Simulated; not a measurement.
Method: DFT PBE, scalar-relativistic, plane waves, PAW. Settings: cutoff 420 eV, Γ-centred meshes spaced at most about 0.3 Å⁻¹ (2π included), Gaussian smearing. No spin polarisation.

Temperature and zero-point effects are left out.

Two relaxed structures of ZnCd2S3:

A.

```
Zn Cd S
1.0
     6.11813   -3.53306    0.00000
     6.11813    3.53306    0.00000
     0.00000    0.00000    6.63254
Zn Cd S
2 4 6
Cartesian
  6.1181 2.4008 6.6090
  6.1181 -2.4008 3.2927
  8.1160 -1.2014 6.6051
  4.1203 -1.2014 6.6051
  4.1203 1.2014 3.2888
  8.1160 1.2014 3.2888
  8.0388 -1.2487 4.0396
  4.1975 -1.2487 4.0396
  6.1181 2.4985 4.2363
  4.1975 1.2487 0.7234
  6.1181 -2.4985 0.9200
  8.0388 1.2487 0.7234
```

B.

```
Zn Cd S
1.0
     4.06742    0.00000    0.00000
    -2.03371    3.52249    0.00000
     0.00000    0.00000   20.12484
Zn Cd S
2 4 6
Direct
  0.00000 0.00000 0.99998
  0.00000 0.00000 0.49998
  0.33333 0.66667 0.16385
  0.66667 0.33333 0.66385
  0.66667 0.33333 0.33823
  0.33333 0.66667 0.83823
  0.00000 0.00000 0.11690
  0.00000 0.00000 0.61690
  0.33333 0.66667 0.29058
  0.66667 0.33333 0.79058
  0.66667 0.33333 0.46546
  0.33333 0.66667 0.96546
```

**Question.** Which form is favoured at zero pressure, and by what margin per atom?

**Answer.** A is lower, by 24 meV/atom. A has Zn and Cd ordered on wurtzite sites, space group Cmc2_1 (No. 36), 23.9 Å³/atom and a gap of 1.35 eV on its mesh; B has space group P6_3mc (No. 186), 24.0 Å³/atom and a gap of 1.18 eV. In A, Zn has 4 S at 2.36–2.37 Å; Cd has 4 S at 2.56–2.57 Å; S on a site of symmetry 1 has 1 Zn at 2.36 Å and 3 Cd at 2.56–2.57 Å; 1 more site not described. In B, Zn is surrounded by 4 S at 2.35–2.45 Å; around Cd on its first site lie 4 S at 2.53–2.55 Å; S on its first site is surrounded by 1 Zn at 2.35 Å and 3 Cd at 2.53 Å; 3 more sites not described. Both come from invented guesses. Shaken at random and relaxed again, A came back. Checks on A: no imaginary mode at Γ (other wave vectors untested).

Kohn–Sham gaps at this level usually fall short of measured ones. Cells without such a test can be saddle points.
